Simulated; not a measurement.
## Is this Zr3TiGe8 structure a true minimum?

The cell was found from a structure generator's guess, not taken from experiment.

Level of theory: DFT PBE, scalar-relativistic, plane waves, PAW. Plane waves to 420 eV, a k mesh through Γ of 6×6×8 on the computed 12-atom cell and Gaussian smearing (0.10 eV); no spin polarisation.

The cell below (12 atoms, space group C222 (No. 21)) is relaxed within its symmetry.

```cif
data_structure
_symmetry_space_group_name_H-M 'P 1'
_symmetry_Int_Tables_number 1
_cell_length_a 6.3915
_cell_length_b 6.3915
_cell_length_c 5.2376
_cell_angle_alpha 90.000
_cell_angle_beta 90.000
_cell_angle_gamma 91.186
_cell_volume 213.91
loop_
_atom_site_label
_atom_site_type_symbol
_atom_site_fract_x
_atom_site_fract_y
_atom_site_fract_z
_atom_site_occupancy
Zr1 Zr 0.00000 0.50000 0.74875 1
Zr2 Zr 0.50000 0.00000 0.25125 1
Zr3 Zr 0.00000 0.00000 0.50000 1
Ti1 Ti 0.50000 0.50000 0.00000 1
Ge1 Ge 0.82992 0.34030 0.24497 1
Ge2 Ge 0.34030 0.82992 0.75503 1
Ge3 Ge 0.66081 0.66081 0.50000 1
Ge4 Ge 0.16693 0.16693 0.00000 1
Ge5 Ge 0.33919 0.33919 0.50000 1
Ge6 Ge 0.83307 0.83307 0.00000 1
Ge7 Ge 0.17008 0.65970 0.24497 1
Ge8 Ge 0.65970 0.17008 0.75503 1
```

For the test it was strained at random (σ = 1.5 % a component), the atoms were moved at random (σ = 0.15 Å), and all was relaxed again on a coarse 4×4×4 mesh (in the run’s order of axes) with 0.20 eV smearing, with no symmetry imposed.

Question: What happens?

Answer: It returns, within 1 meV/atom of the unmoved cell on that mesh and with the same symmetry when read at 0.1 Å. No instability shows in this cell; modes of other wave vectors, which need another repeat, aren't tested.

Wall-clock times with 12 atoms in the input, where recorded: PBE single point, 13 s; PBE cell relaxation (2 runs), 3.5 to 6.2 min each. They ran on 4 threads of Intel Xeon at 2.7 GHz. Launch command: `dft run input.yaml --threads 4 --pin off --max-ram 8192MiB --backend cpu --events-out ev --progress --plain --runs-dir out`. The times give a sense of scale, and aren't a controlled comparison. The hosts were shared, and the program was a development build.
